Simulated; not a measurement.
# PtSSe: the cell at several levels of theory

An exercise on one series of results from a longer session: the logs are not shown, and one member is left open.

Code: an electronic-structure code. PAW datasets, plane waves, zero pressure. No spin polarisation. The prototype was imposed, so other structures may be more stable.

## The cell

In-plane lattice: a = 3.737 Å, b = 3.737 Å, γ = 120.0°; thickness between the outer nuclei 3.04 Å. Around Pt lie 3 S at 2.64 Å and 3 Se at 2.64 Å; around S lie 3 Pt at 2.64 Å; around Se lie 3 Pt at 2.64 Å.

As a file:

```
CELL_PARAMETERS angstrom
3.73674 0.00000 0.00000
-1.86837 3.23611 0.00000
0.00000 0.00000 18.00000
ATOMIC_POSITIONS crystal
Pt 0.00000 0.00000 0.50000
S 0.33333 0.66667 0.58435
Se 0.66667 0.33333 0.41565
```
The sheet repeats along a and b alone.

Set-up of the first run:

File input.yaml:

```yaml
crystal:
  lattice:
    - [3.73673639, 0.0, 0.0]
    - [-1.868368195, 3.236108641, 0.0]
    - [0.0, 0.0, 18.0]
  atoms:
    - { symbol: Pt, position: [0.0, 0.0, 0.5] }
    - { symbol: S, position: [0.3333333333, 0.6666666667, 0.5843543387] }
    - { symbol: Se, position: [0.6666666667, 0.3333333333, 0.4156456613] }
  periodic: [true, true, false]
kpoints:
  mp_grid: { grid: [12, 12, 1] }
hamiltonian:
  xc: pbe
scf:
  occupations: { method: fermi_dirac, width: 0.02 }
relax:
  f_tol: 0.005
  cell: {}
```

Steps of the session up to this table: Relaxing with PBE; Relaxation with r2SCAN; Relaxation with PBEsol; Relaxing with LDA; Relaxation with HSE06.

One table of the session follows, with a row left open; its other results are not shown here.

```
 level  a (Å)  area (Å²/atom)
   PBE  3.660           3.868
r2SCAN  3.620           3.782
PBEsol      ?               ?
   LDA  3.590           3.721
 HSE06  3.609           3.761
```

**Question.** Estimate the row for PBEsol.

As computed: a (Å): 3.616; area (Å²/atom): 3.774. In the column «a (Å)» it lies between HSE06 (3.609) and r2SCAN (3.620).

What this shows: The first relaxation changed the area by -4.0 % from the start. The area runs from LDA (least) to PBE (most), a spread of 3.9 %, or 1.9 % in length if all axes shared it alike. The meshes differ: PBE 12×12×1, r2SCAN 12×12×1, PBEsol 12×12×1, LDA 12×12×1, HSE06 6×6×1.

Caveats from the session: Warnings in the runs' records: band table not solved further, slab cell height set.

Wall times with 3 atoms in the input: r2SCAN relaxation, 7 s; PBEsol relaxation, 9.4 s; LDA relaxation, 20 s; PBE relaxation, 25 s; HSE06 relaxation, 2.2 min. They ran on one NVIDIA H100 GPU, with 2 threads of AMD EPYC 7R13 (Zen 3). The times give a sense of scale, and aren't a controlled comparison. The hosts were shared, and the program was a development build.
